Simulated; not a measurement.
All numbers below come from DFT PBE, scalar-relativistic, plane waves, PAW. Cutoff 420 eV, Γ-centred meshes of about 0.25 Å⁻¹ or finer for metals and 0.3 Å⁻¹ for insulators (2π included), Gaussian smearing. No spin polarisation.

Relaxed structures of GaSb3, with energies over the first row. Coordination counts Sb atoms around Ga (those within 1.25 times the shortest such distance or 1.15 times the sum of covalent radii, 1.27 where that leaves under three; a plus sign parts nearer from farther groups; the shortest distance is added where it exceeds 1.18 times the sum of covalent radii).

```tsv
#	form	sites	V (Å³/atom)	coordination	ΔE (meV/atom)
1	Im-3m	Ga 2a; Sb 6b	27.5	Ga 6	0
2	Pmmm	Ga 1a; Sb 2r, 1c	27.1	Ga 4 from 3.1 Å	80
3	Cmmm	Ga 2b; Sb 4i, 2d	27.5	Ga 2+4	86
4	P6_3/m	Ga 2c; Sb 6h	26.2	Ga 3+6	120
```

A further structure, relaxed alike:

```
Ga Sb
1.0
     3.14192    0.00000    0.00000
     0.00000    4.28168    0.00000
     0.00000    0.00000    8.12472
Ga Sb
1 3
Cartesian
  0.0000 2.1408 0.0000
  1.5710 2.1408 4.0624
  1.5710 0.0000 1.8119
  1.5710 0.0000 6.3128
```

Task: Where does it fall in the ranking, and at what energy?

Result: It falls between rows 1 and 2, 21 meV/atom above row 1, with space group Pmmm (No. 47) and 27.3 Å³/atom. Counting Sb atoms around Ga, this cell has Ga 8 from 3.2 Å and row 1 has Ga 6. Row 1 holds Sb–Sb bonds in all directions (shortest 3.02 Å); in this cell the shortest Sb–Sb distance is 3.11 Å, near bonding range too. Ga has 2 Ga at 3.14 Å and 8 Sb at 3.21 Å; Sb on a site of symmetry mmm is surrounded by 6 Sb at 3.11–3.14 Å; around Sb on a site of symmetry mm2 lie 4 Sb at 3.11–3.14 Å, 4 Ga at 3.21 Å and 1 Sb at 3.62 Å.

Even the lowest cell shown lies +0.07 eV/atom against the elements' standard structures at this level. The k mesh leaves some 4 meV/atom of noise in the energy of each metallic cell. Spin–orbit coupling, which can matter for Sb, is left out. Row 1 has imaginary phonons (to 68i cm⁻¹ on its k mesh, which matters in a metal), so it may be a saddle point. Other cells relaxed within their symmetry can be saddle points. Some types were kept out of the candidates beforehand, so the set may lack a known form.

Wall time of the runs, where recorded: PBE cell relaxation (5 runs, 4 to 8 atoms), 26 s to 3.8 min each on one thread; PBE phonon run, 3.7 min on 3 threads. They ran on Arm Neoverse V2. Launch command of the longest: `dft run input.yaml --threads 1 --pin off --max-ram 2560MiB --backend cpu --events-out ev --progress --plain --runs-dir out`. The times give a sense of scale, and aren't a controlled comparison. The hosts were shared, so the times are rough. The program was a development build.
